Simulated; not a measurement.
All numbers below come from DFT PBE, scalar-relativistic, plane waves, PAW. Cutoff 420 eV, Γ-centred meshes of about 0.25 Å⁻¹ or finer for metals and 0.3 Å⁻¹ for insulators (2π included), Gaussian smearing. No spin polarisation.

All energies are static (0 K, no zero-point motion).

Two relaxed structures of In₂SiS₅:

A.

```
In Si S
1.0
     3.63649    0.00000    0.00000
    -1.81825    3.14929    0.00000
     0.00000    0.00000   17.12538
In Si S
2 1 5
Direct
  0.33333 0.66667 0.39266
  0.66667 0.33333 0.60733
  0.00000 0.00000 0.00000
  0.66667 0.33333 0.92793
  0.33333 0.66667 0.07207
  0.66667 0.33333 0.31423
  0.33333 0.66667 0.68577
  0.00000 0.00000 0.50000
```

B.

```
In Si S
1.0
     2.60418   -6.26543    0.00000
     2.60418    6.26543    0.00000
     0.00000    0.00000   11.52238
In Si S
4 2 10
Direct
  0.15095 0.84905 0.92881
  0.15095 0.84905 0.57119
  0.84905 0.15095 0.42881
  0.84905 0.15095 0.07119
  0.80945 0.19055 0.75000
  0.19055 0.80945 0.25000
  0.94116 0.05884 0.87907
  0.94116 0.05884 0.62093
  0.68616 0.31384 0.89925
  0.68616 0.31384 0.60075
  0.05884 0.94116 0.37907
  0.05884 0.94116 0.12093
  0.31384 0.68616 0.39925
  0.31384 0.68616 0.10075
  0.27475 0.72525 0.75000
  0.72525 0.27475 0.25000
```

Question: Which would you expect to be lower, and how large is the difference?

Answer: A is lower, by 39 meV/atom. A has space group P-3m1 (No. 164), 24.5 Å³/atom and a gap of 0.69 eV on its mesh; B has space group Cmcm (No. 63), 23.5 Å³/atom and a gap of 0.65 eV. Counting S atoms around In and Si (those within 1.25 times the shortest such distance or 1.15 times the sum of covalent radii, 1.27 where that leaves under three; a plus sign parts nearer from farther groups), A has In 3+3, Si 6 and B has In 6, Si 4+2. Both come from trial cells of a structure search, whose lowest cell (C2, 26.9 Å³/atom) lies 139 meV/atom below the lower of the two.

Weakly bound directions are ill-defined at this level, which has no dispersion term (P-3m1), and this can change margins and order among such cells. Kohn–Sham gaps at this level usually fall short of measured ones. Cells relaxed within their symmetry can be saddle points. Some candidate types were left out of the draw beforehand, so a known form may be missing.

Timing: 3 of the runs behind this (PBE cell relaxation; inputs of 8 to 16 atoms) took 2.8 to 20 min of wall time each, on one thread of Arm Neoverse V1. Launch command: `dft run input.yaml --threads 1 --pin off --max-ram 2560MiB --backend cpu --events-out ev --progress --plain --runs-dir out`. The hosts were shared with other jobs. The program was a development build.
